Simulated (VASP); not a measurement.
# TaS2: single point with PBE+D3(BJ)

The system is TaS2, a slab with vacuum.

```
Ta S
1.0
     3.34386    0.00000    0.00000
    -1.67193    2.89587    0.00000
     0.00000    0.00000   23.66912
Ta S
2 4
Direct
  0.00000 0.00000 0.25528
  0.00000 0.00000 0.52460
  0.33333 0.66667 0.32044
  0.66667 0.33333 0.19012
  0.33333 0.66667 0.58976
  0.66667 0.33333 0.45944
```

The cell was built by a generator and needn't be a form met in nature.

The cell isn't the ideal one: upper layer slid by (2/6, 4/6) of the cell.

```json
{
  "Program": "VASP 6.6.1",
  "Task": "single point",
  "Functional": "PBE",
  "Dispersion": "D3(BJ)",
  "Potentials or basis": "VASP PAW PBE potentials, release 64 (Ta_pv, S)",
  "Cutoff": "520 eV",
  "k mesh": "12 × 12 × 1",
  "Occupations": "gaussian, width 0.1 eV",
  "Spin": "no spin polarisation",
  "Dipole correction": "yes",
  "Further INCAR settings": "ALGO = Fast; EDIFF = 1e-07; NBANDS = 32"
}
```

The largest force is 0.096 eV/Å and the band gap on the k mesh is none (metal or under the smearing width). The dispersion energy per atom is -0.331 eV.

Forces in eV/Å, atoms in the order of the input:
```
Ta   0.000  0.000  0.096
Ta   0.000  0.000 -0.096
S    0.000  0.000  0.063
S    0.000  0.000 -0.007
S    0.000  0.000  0.007
S    0.000  0.000 -0.063
```

Levels at points of the mesh, in eV from the Fermi level:
```
           k point  band 21  band 22  band 23  band 24  band 25  band 26
(0.00, 0.00, 0.00)    -0.69    -0.69     0.14     0.14     0.15     0.15
(0.50, 0.00, 0.00)    -1.96    -1.90    -1.23    -1.08     2.56     2.56
```

Wall time 2.8 min on 1 thread of Intel(R) Xeon(R) Platinum 8559C (Emerald Rapids), on a shared host, peak memory 0.44 GiB.

The run has no spin-orbit coupling, so splittings on Ta are missing.
